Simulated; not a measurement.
Computed with DFT PBE, scalar-relativistic, plane waves, PAW. All cells share a 420 eV cutoff and Γ-centred k meshes spaced about 0.3 Å⁻¹ or finer (0.25 for metals, 2π included). No spin polarisation in the final relaxations.

Each of these unrelaxed guesses is relaxed in cell and atoms within its symmetry. A guess keeps its type if space group and coordination stay and the shape of the cell changes little (axis ratios within about 15 %, angles within 6°); the volume may change.

1. Sc5S

```
CELL_PARAMETERS angstrom
3.25000 0.00000 0.00000
-1.62500 2.81458 0.00000
0.00000 0.00000 13.30000
ATOMIC_POSITIONS crystal
Sc 0.66667 0.33333 0.89100
Sc 0.33333 0.66667 0.10900
Sc 0.33333 0.66667 0.69550
Sc 0.66667 0.33333 0.30450
Sc 0.00000 0.00000 0.50000
S 0.00000 0.00000 0.00000
```

2. SbO4

```
CELL_PARAMETERS angstrom
2.95443 -4.71103 0.00000
2.95443 4.71103 0.00000
0.00000 0.00000 5.77064
ATOMIC_POSITIONS crystal
Sb 0.22303 0.77697 0.50000
Sb 0.77697 0.22303 0.50000
O 0.00000 0.50000 0.31571
O 0.50000 0.00000 0.68429
O 0.00000 0.50000 0.68429
O 0.50000 0.00000 0.31571
O 0.27330 0.50904 0.00000
O 0.72670 0.49096 0.00000
O 0.50904 0.27330 0.00000
O 0.49096 0.72670 0.00000
```

**Question.** Which guesses survive the relaxation?

**Answer.** Guess 1 keeps its type.

```csv
guess,kept,start group,end group,V start (Å³/atom),V end,"b/a and c/a, end over start",nearest neighbours start,nearest neighbours end
1,yes,P-3m1,P-3m1,20.3,23.1,"1.00, 0.99","S 6, Sc 3/12","S 6, Sc 3/12"
2,no,Cmmm,Cmmm,16.1,22.0,"0.93, 1.65","O 1/2, Sb 4","O 1/2, Sb 4"
```

Neighbours count within 15 % of an atom's shortest distance; end groups are read at 0.02 Å (0.05 Å in metals).

Weakly bound directions are ill-defined at this level, which has no dispersion term (SbO4 Cmmm). These runs have no spin–orbit coupling, which can matter for Sb. With atoms moved at random, Sc5S P-3m1 came back. Without a clear test, and held by symmetry: SbO4 Cmmm.

In counts of neighbours, a slash parts the counts of unlike sites.

Timing: 4 of the runs behind this (inputs of 6 to 10 atoms; 1 unconverged or failed) lasted 17 s to 12 min of wall time each, on one thread of Intel Xeon Platinum 8259CL (Skylake/Cascade Lake) or Intel Xeon Platinum 8488C (Sapphire Rapids). Launch command: `dft run input.yaml --threads 1 --pin off --max-ram 2560MiB --backend cpu --events-out ev --progress --plain --runs-dir out`. The hosts were shared, so the times are rough. The program was a development build.
